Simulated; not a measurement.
BiAs under compression: one row to predict

The structure comes from a generated guess, relaxed at this level; another structure or a mixture of phases may lie lower.

Method: DFT PBE, scalar-relativistic, plane waves, PAW. Settings of the last relaxation (8-atom cell): 420 eV, 6×6×6 k points, Gaussian smearing of 0.02 eV, no spin polarisation.

```cif
data_structure
_symmetry_space_group_name_H-M 'P2_13'
_symmetry_Int_Tables_number 198
_cell_length_a 6.1376
_cell_length_b 6.1376
_cell_length_c 6.1376
_cell_angle_alpha 90.000
_cell_angle_beta 90.000
_cell_angle_gamma 90.000
_cell_volume 231.21
loop_
_atom_site_label
_atom_site_type_symbol
_atom_site_symmetry_multiplicity
_atom_site_Wyckoff_symbol
_atom_site_fract_x
_atom_site_fract_y
_atom_site_fract_z
_atom_site_occupancy
Bi1 Bi 4 a 0.71855 0.71855 0.71855 1
As1 As 4 a 0.24615 0.24615 0.24615 1
```

The cell was set to several volumes, with shape and atoms relaxed at each where symmetry leaves them free. Pressure is positive in compression, and energies count from the lowest row.

```
row  V (Å³/atom)  P (GPa)  ΔE (meV/atom)  gap on mesh (eV)
  1       25.433     5.80           41.6              0.03
  2       26.300     3.07           17.7              0.09
  3       27.167        ?              ?                 ?
  4       28.034     0.70            1.7              0.23
  5       28.901    -0.01            0.0              0.34
  6       29.768    -0.42            1.3              0.44
  7       30.635    -0.85            4.9              0.53
  8       31.791    -1.25           12.5              0.65
```

Question: Find B = −V·ΔP/ΔV from rows 4 and 6 and from rows 1 and 2, and from the two its slope B′ and its value B0 at zero pressure.

Answer: Rows 4 and 6 give −(28.034 + 29.768)/2 × (-0.42 − (0.70))/(29.768 − 28.034) = 18.7 GPa at a mean pressure of 0.14 GPa. Rows 1 and 2 give −(25.433 + 26.300)/2 × (3.07 − (5.80))/(26.300 − 25.433) = 81.4 GPa at a mean pressure of 4.43 GPa. So B′ = (81.4 − 18.7)/(4.43 − (0.14)) = 14.62 and B0 = 18.7 − 14.62 × (0.14) = 16.7 GPa. A third-order Birch–Murnaghan fit to all the energies gives B0 = 20.6 GPa and B′ = 13.2, with a misfit of 0.7 meV/atom rms that points to a change of structure or state along the series.

Question: Estimate the pressure and energy of row 3.

Answer: From row 5, V0 = 28.901 × (1 + (-0.01)/16.7) = 28.884 Å³/atom. Murnaghan's form P = (B0/B′)·[(V0/V)^B′ − 1] gives (16.7/14.62) × [(28.884/27.167)^14.62 − 1] = 1.66 GPa; the computed pressure is 1.42 GPa, so the estimate is off by +0.24 GPa. The work of compression from row 4, with the mean of the two pressures, gives ΔE = 1.7 + (1.66 + 0.70)/2 × (28.034 − 27.167)/160.2 × 1000 = 8.1 meV/atom (1 eV/Å³ = 160.2 GPa); the computed value is 7.1 meV/atom. Its gap on the mesh is 0.07 eV.

Spin–orbit coupling, which can matter for Bi, is left out. Kohn–Sham gaps at this level usually fall short of measured ones. The missing spin–orbit coupling can work the other way here. Small gaps are read on the mesh alone, and bands can cross between its points. All volumes keep the k mesh of the relaxed cell. With its atoms moved at random it went lower on a coarse mesh, which no converged run confirmed.

Wall time of the runs with 8 atoms in the input, where recorded: PBE cell relaxation (2 runs), 42 to 43 s each; PBE relaxation (7 runs), 45 to 88 s each. They ran on one thread of Intel Xeon at 2.3 GHz. Launch command: `dft run input.yaml --threads 1 --pin off --max-ram 2560MiB --backend cpu --events-out ev --progress --plain --runs-dir out`. Each time covers all that its run computed. The hosts were shared, so the times are rough. The program was a development build.
